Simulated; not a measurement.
**Fe started on a Ba site in cubic perovskite BaZrO3, 40 atoms, charge +1**

All numbers come from an electronic-structure code (PAW, plane waves, no spin–orbit coupling) at the single k point (¼, ¼, ¼) without its symmetry partners. The atoms were relaxed with PBEsol in a fixed cell; other functionals are single points on those atoms unless said otherwise. The valence top and gap of the host come from its small cell on a dense mesh, with the band extrema sought between the mesh points, lined up by the mean potential, PBEsol gap 3.17 eV, r²SCAN gap 3.78 eV. The charge correction uses an assumed dielectric constant of 40.

Cell: a = 8.362 Å, b = 8.362 Å, c = 8.362 Å, α = 90.00°, β = 90.00°, γ = 90.00°.

Nearest atoms after relaxation, from the placed atom (for vacancies from the middle of the vacant sites): O at 1.84 Å, O at 1.84 Å, O at 1.84 Å, O at 1.84 Å, Ba at 2.97 Å, Zr at 3.05 Å, Zr at 3.05 Å, Zr at 3.05 Å.

Chemical potentials μ are those of reference phases of the elements at zero temperature by the same functional (the usual solids, diamond for C, grey Sn, and the molecules H2, N2, O2, F2, Cl2, Br2 and S8).

```csv
functional,E(defect) − E(host) − Σ nμ + q·E_VBM (eV),monopole (eV),alignment (eV),formation energy at E_F = VBM (eV),moment (μB),"wall time, shared host"
PBEsol,4.61,0.06,-0.41,4.26,3.0,18 s on NVIDIA GB200 (relaxation)
r²SCAN,4.33,0.06,-0.41,3.98,3.0,5.6 s on NVIDIA GB200
```

Problem. How does the monopole term follow by hand for this cubic cell?

Solution. q²·α·e²/(4πε₀)/(2εL) with the Madelung constant α = 2.837 and e²/4πε₀ = 14.40 eV·Å: 1 × 2.837 × 14.40 / (2 × 40 × 8.362) = 0.06 eV.

r²SCAN one-electron levels near the gap (the ten most localised at most), from the host's valence top, not corrected for the charge's images:

| level (eV) | spin | filling | atoms sharing it | element of the atom with most weight |
| --- | --- | --- | --- | --- |
| -0.24 | up | 1.00 | 17.9 | spread |
| -0.24 | up | 1.00 | 18.3 | spread |
| -0.18 | up | 1.00 | 11.8 | O |
| -0.17 | down | 1.00 | 10.7 | O |
| 0.57 | down | 1.00 | 1.6 | Fe |
| 2.33 | down | 0.00 | 1.6 | Fe |
| 2.60 | up | 0.00 | 3.3 | Fe |
| 2.95 | down | 0.00 | 1.6 | Fe |
| 2.95 | down | 0.00 | 1.6 | Fe |
| 3.95 | down | 0.00 | 2.7 | Fe |

All elements are taken at their own reference at once; growth conditions shift these energies, within the limits that competing phases set.

The ideal cubic host may itself distort, and that gain is in these energies.

One k point and a cell of this size can leave errors of several tenths of an eV in such numbers.
